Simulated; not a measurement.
**ScGa3 (AuCu3 type): a single-point run**

Wanted: a converged single-point run for ScGa3 (AuCu3 type), and a check of what comes out. The structure is shown as the input types it.

Method: DFT PBE, spin-orbit coupling, plane waves, PAW.

2 further runs of the same task are left out: 2 that didn't finish.

### 1 The system as given

It takes space group Pm-3m (No. 221, cubic). Conventional cell: a = 4.124 Å, b = 4.124 Å, c = 4.124 Å, α = 90.00°, β = 90.00°, γ = 90.00°. Around Sc (site symmetry m-3m) lie 12 Ga at 2.92 Å. Ga (site symmetry 4/mmm) is surrounded by 4 Sc at 2.92 Å and 8 Ga at 2.92 Å.

As a file:

```cif
data_structure
_symmetry_space_group_name_H-M 'P 1'
_symmetry_Int_Tables_number 1
_cell_length_a 4.1236
_cell_length_b 4.1236
_cell_length_c 4.1236
_cell_angle_alpha 90.000
_cell_angle_beta 90.000
_cell_angle_gamma 90.000
_cell_volume 70.12
loop_
_atom_site_label
_atom_site_type_symbol
_atom_site_fract_x
_atom_site_fract_y
_atom_site_fract_z
_atom_site_occupancy
Sc1 Sc 0.00000 0.00000 0.00000 1
Ga1 Ga 0.00000 0.50000 0.50000 1
Ga2 Ga 0.50000 0.50000 0.00000 1
Ga3 Ga 0.50000 0.00000 0.50000 1
```

### 2 Input and run

The input, input.yaml:

```yaml
crystal:
  lattice:
    - [4.1236306124, 0.0, 0.0]
    - [0.0, 4.1236306124, 0.0]
    - [0.0, 0.0, 4.1236306124]
  atoms:
    - { symbol: Sc, position: [0.0, 0.0, 0.0] }
    - { symbol: Ga, position: [0.0, 0.5, 0.5] }
    - { symbol: Ga, position: [0.5, 0.5, 0.0] }
    - { symbol: Ga, position: [0.5, 0.0, 0.5] }
basis:
  ecutwfc: 420
  ecutrho_ratio: 4
kpoints:
  mp_grid: { grid: [8, 8, 8] }
hamiltonian:
  xc: pbe
scf:
  occupations: { method: gaussian, width: 1.0 }
  max_iter: 60
output:
  forces: true
  stress: true
magnetization:
  noncollinear: true
  spin_orbit: true
```

The run is started by

```
dft run input.yaml --threads 4 --pin off --max-ram 7168MiB --backend cpu --events-out ev --progress --plain --runs-dir out
```

Q: Will this input give a usable result? If not, why, and what should change?

The program finished normally. Convergence says nothing about whether the input makes sense.

The suspect setting: scf.occupations.width is 1.0. Occupations are smeared over electronvolts, wider than many features of the bands.

Run again and compare: set scf.occupations.width to 0.05.

Of two timed runs behind this (inputs of 4 atoms), the shorter needed 9.6 s of wall time and the longer 11 s, on 4 threads of Arm Neoverse V1. Among them: PBE single point with spin-orbit coupling, 11 s. The hosts were shared with other jobs. The program was a development build.
